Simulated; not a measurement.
The calculation used DFT PBE, scalar-relativistic, plane waves, PAW. All cells share a 420 eV cutoff and Γ-centred k meshes spaced at most about 0.3 Å⁻¹ (about 0.25 or finer for metals, 2π included). No spin polarisation.

All energies are static (0 K, no zero-point motion).

Compare these two cells of ZnCd3Te4, each relaxed at this level.

A.

```xyz
8
Lattice="4.3419 -6.0673 0.0000 4.3419 6.0673 0.0000 0.0000 0.0000 4.2903" Properties=species:S:1:pos:R:3 pbc="T T T"
Zn    4.3419    0.0000    0.0000
Cd    0.0000    0.0000    0.0000
Cd    2.1710    3.0337    2.1451
Cd    2.1710   -3.0337    2.1451
Te    4.3419   -2.6486    0.0000
Te    6.6448    0.0000    2.1451
Te    2.0391    0.0000    2.1451
Te    4.3419    2.6486    0.0000
```

B.

```xyz
8
Lattice="6.5074 0.0000 0.0000 0.0000 6.5074 0.0000 0.0000 0.0000 6.5074" Properties=species:S:1:pos:R:3 pbc="T T T"
Zn    0.0000    0.0000    0.0000
Cd    0.0000    3.2537    3.2537
Cd    3.2537    0.0000    3.2537
Cd    3.2537    3.2537    0.0000
Te    4.9478    4.9478    1.5596
Te    4.9478    1.5596    4.9478
Te    1.5596    4.9478    4.9478
Te    1.5596    1.5596    1.5596
```

Question: Which would you expect to be lower, and how large is the difference?

Answer: B is lower, by 200 meV/atom. A has Zn and Cd ordered on rock salt sites, space group Cmmm (No. 65), 28.3 Å³/atom and no gap on its mesh; B has Zn and Cd ordered on zinc blende sites, space group P-43m (No. 215), 34.4 Å³/atom and a gap of 0.67 eV. Counting Te atoms around Cd and Zn (those within 1.25 times the shortest such distance or 1.15 times the sum of covalent radii; a plus sign parts nearer from farther groups; a slash parts the counts of unlike sites), A has Zn 2+4, Cd 4+2/6 and B has Zn 4, Cd 4. The lower one is the more open, so pressure narrows the difference. Both come from invented guesses. Shaken at random and relaxed again, B came back. Checks on B: no imaginary mode at Γ (other wave vectors untested).

Spin–orbit coupling, which can matter for Te, is left out. Kohn–Sham gaps at this level usually fall short of measured ones. The missing spin–orbit coupling can work the other way here. Cells without such a test can be saddle points.
